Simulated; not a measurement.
Theory: DFT PBE, scalar-relativistic, plane waves, PAW. All cells share a 420 eV cutoff and Γ-centred k meshes spaced at most about 0.3 Å⁻¹ (about 0.25 or finer for metals, 2π included). No spin polarisation in the final relaxations.

Each of these unrelaxed guesses is relaxed in cell and atoms within its symmetry. A guess keeps its type if space group and coordination stay and the shape of the cell changes little (axis ratios within about 15 %, angles within 6°); the volume may change.

1. ScTaN2

Space group Cmmm (No. 65). a = 3.262 Å, b = 6.785 Å, c = 5.907 Å, α = 90.00°, β = 90.00°, γ = 90.00°
```csv
atom,site,symmetry,x,y,z
Sc,2d,mmm,0.0000,0.0000,0.5000
Ta,2b,mmm,0.5000,0.0000,0.0000
N,4i,m2m,0.0000,0.1800,0.0000
```

2. Zn2SeS

Space group P3m1 (No. 156). a = 3.854 Å, b = 3.854 Å, c = 12.622 Å, α = 90.00°, β = 90.00°, γ = 120.00°
| atom | site | symmetry | x | y | z |
| --- | --- | --- | --- | --- | --- |
| Zn | 1a | 3m. | 0.0000 | 0.0000 | 0.0000 |
| Zn | 1a | 3m. | 0.0000 | 0.0000 | 0.5000 |
| Zn | 1b | 3m. | 0.3333 | 0.6667 | 0.2500 |
| Zn | 1c | 3m. | 0.6667 | 0.3333 | 0.7500 |
| Se | 1a | 3m. | 0.0000 | 0.0000 | 0.6875 |
| Se | 1c | 3m. | 0.6667 | 0.3333 | 0.9375 |
| S | 1a | 3m. | 0.0000 | 0.0000 | 0.1875 |
| S | 1b | 3m. | 0.3333 | 0.6667 | 0.4375 |

Q: Which keep their type?

A: Guess 2 keeps its type.

```json
{"guess": "1", "kept": "no", "start group": "Cmmm", "end group": "Cmmm", "V start (Å³/atom)": "16.3", "V end": "15.5", "b/a and c/a, end over start": "0.55, 0.31", "nearest neighbours start": "N 4, Sc 10, Ta 6", "nearest neighbours end": "N 3, Sc 4, Ta 2"}
{"guess": "2", "kept": "yes", "start group": "P3m1", "end group": "P3m1", "V start (Å³/atom)": "20.3", "V end": "21.8", "b/a and c/a, end over start": "1.00, 1.00", "nearest neighbours start": "S 4, Se 4, Zn 4", "nearest neighbours end": "S 4, Se 4, Zn 4"}
```

Neighbours count within 15 % of an atom's shortest distance; end groups are read at 0.02 Å (0.05 Å in metals).

Spin–orbit coupling, which can matter for Ta, is left out. Cells relaxed within their symmetry can be saddle points.

Of two of the runs behind this (PBE cell relaxation; inputs of 4 to 8 atoms), the shorter needed 36 s of wall time and the longer 2.4 min, on one thread of Arm Neoverse V2 or Intel Xeon 6975P-C (Granite Rapids). Launch command: `dft run input.yaml --threads 1 --pin off --max-ram 2560MiB --backend cpu --events-out ev --progress --plain --runs-dir out`. The hosts were shared, and the program was a development build.
